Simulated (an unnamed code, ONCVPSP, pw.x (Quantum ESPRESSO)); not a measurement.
## From atom to crystal: ONCV potential for Al (Z = 13)

```json
{
 "Element": "aluminium",
 "Generator": "ONCVPSP 4.0.1",
 "Type": "optimised norm-conserving Vanderbilt (ONCV)",
 "Functional": "PBE",
 "Relativity": "scalar-relativistic",
 "Frozen core": "[Ne]",
 "Valence charge": "3",
 "Reference configuration": "3s2 3p1",
 "Partial waves": "3s: rc 1.90 bohr, ncon 4, nbas 7, qcut 3.3 1/bohr, 2 projectors, debl 2.7 Ha; 3p: rc 1.90 bohr, ncon 4, nbas 9, qcut 4.8 1/bohr, local; d scattering state at 0.11 Ha: rc 2.20 bohr, ncon 4, nbas 8, qcut 4.8 1/bohr, 2 projectors, debl 1.2 Ha",
 "Local potential": "the p channel",
 "Core correction": "Teter function, fcfact 6, rcfact 1.15"
}
```

Atomic tests: cutoffs needed: 5.6 Ha and 21 Ha (the cutoffs (Ha) at which the residual kinetic energy of the hardest occupied pseudo-wave falls to 1 and 0.1 mHa per electron) The cutoffs count occupied waves only; projector 2 of the s channel, the hardest unoccupied one, needs 15 Ha at the loose tolerance.; ghost test: no bound ghost flagged; GHOST(+) flagged for s at 228.5 eV; largest excitation error: +33 meV (all-electron minus pseudo) for 3s1 3p0, out of 4 test configurations.

Crystal test: bcc Al in pw.x 7.5, no spin, 14³ k-points, Fermi–Dirac smearing 0.01 Ry, cutoffs 50/200 Ry. The reference is all-electron LAPW (unnamed code) with the same functional, mesh and smearing; V0 and B0 come from Birch–Murnaghan fits to the pressures at five volumes. Errors are pseudo minus all-electron; Δ is the rms difference of the E(V) curves that follow from these fits, minima aligned, over ±6 % about the mean V0. Mesh and smearing are coarse, so the numbers serve the comparison and aren't converged zero-temperature values; the lattice is a test structure that the element need not adopt.

All-electron: a0 = 3.237 Å (V0 = 16.96 Å³/atom), B0 = 68.4 GPa.

Task: How far does the potential miss the all-electron equation of state?

Result: mean pressure error (GPa): +0.35; a0 (Å): 3.243; a0 error (%): +0.17; B0 error (%): -1.0; Δ (meV/atom): 1.3.

```tsv
V (Å³/atom)	P all-electron (GPa)	P pseudo (GPa)
16.098	4.02	4.41
16.521	1.91	2.28
16.945	0.07	0.42
17.369	-1.53	-1.21
17.792	-2.94	-2.64
```

Task: At the middle volume, how do free energy and pressure move when the wave cutoff is lowered (ecutrho kept at four times it)?

Result:

```
cutoff (Ry)  shift of F (meV/atom)  shift of P (GPa)
         22                   +8.3             -0.11
         30                   +3.2             +0.04
         40                   +2.3             +0.00
```

The run at the middle volume (104 k-points, 6 iterations) took about 4.4 s on one core of a shared host (Intel(R) Xeon(R) 6975P-C, 192 threads, 1488 GiB, load 95).
